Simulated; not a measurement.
# Notes on K2NaRhF6

```
Na Rh K F
1.0
     0.00000    4.13438    4.13438
     4.13438    0.00000    4.13438
     4.13438    4.13438    0.00000
Na Rh K F
1 1 2 6
Direct
  0.50000 0.50000 0.50000
  0.00000 0.00000 0.00000
  0.25000 0.25000 0.25000
  0.75000 0.75000 0.75000
  0.76600 0.23400 0.23400
  0.23400 0.76600 0.23400
  0.23400 0.76600 0.76600
  0.76600 0.23400 0.76600
  0.23400 0.23400 0.76600
  0.76600 0.76600 0.23400
```

Level: PBE, no spin polarisation; 420 eV; 6×6×6 Γ-centred mesh; fermi-dirac occupations (width 0.0286 eV); the program, fixed geometry.

Question: What do density and ELF say about some of the short contacts?

Answer: Rh–F at 1.93 Å: least valence density 0.78 e/Å³ and ELF 0.15 there. Na–F at 2.20 Å: least valence density 0.16 e/Å³ and ELF 0.03 there, a closed-shell (ionic or weak) contact. K–F at 2.93 Å: least valence density 0.06 e/Å³ and ELF 0.02 there, a closed-shell (ionic or weak) contact. These are pseudo-fields; inside the PAW spheres they differ from the all-electron ones.

Question: How is the charge shared?

Answer: Bader charges in e: K +0.89, Na +0.89, Rh +1.58, F -0.71. In the mean Rh gives up most and F takes most.

Question: Where is the largest force?

Answer: The largest is on F9 (and as large on other atoms): 1.08 eV/Å, components (0.00, 0.00, 1.08). It makes 180° with the line to a nearest neighbour, Rh2 at 1.93 Å, pointing away from it.

Question: Metal or insulator? Give the gap.

Answer: The gap is 2.28 eV, direct at the points sampled.

Origin: a known structure type with other elements, at an estimated volume, so it need not be a known compound.

The run behind this (10 atoms in its input) took 61 s of wall time on one thread (processor not recorded). The program was a development build.
